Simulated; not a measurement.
A crystal relaxed with r2SCAN in a plane-wave code has space group I-42m (No. 121) and a = 5.404 Å, c = 10.854 Å.

```csv
atom,site,x,y,z
Cu,4d,0.0000,0.5000,0.2500
Zn,2a,0.0000,0.0000,0.0000
Xx,2b,0.5000,0.5000,0.0000
S,8i,0.7576,0.7576,0.1329
```

With r2SCAN the gap is 0.33 eV and direct, at Γ. With HSE06 the gap is 1.16 eV and direct, at Γ. Meshes: r2SCAN 6×6×6, HSE06 4×4×4.

Question: Which element is Xx?
A. Hf
B. Pb
C. Ti
D. Sn

Answer: D. Xx is Sn: stannite Cu2ZnSnS4. Cu is surrounded by 4 S at 2.30 Å; Zn is surrounded by 4 S at 2.35 Å; Sn is surrounded by 4 S at 2.44 Å; S is surrounded by 2 Cu at 2.30 Å and 1 Zn at 2.35 Å and 1 Sn at 2.44 Å.

The calculation is spin-unpolarised, and the structure need not be a phase that has been made.

Spin-orbit coupling is left out, which matters wherever the heavy atoms make up the band edges.

The meshes of the hybrids are coarse, so their gaps aren't converged to the digits shown.

Timing: 7 timed runs behind this (inputs of 8 atoms) took 4.7 s to 2.1 min of wall time each (median 20 s), on 4 threads of Intel Xeon 6975P-C (Granite Rapids). The hosts were shared with other jobs. The program was a development build.
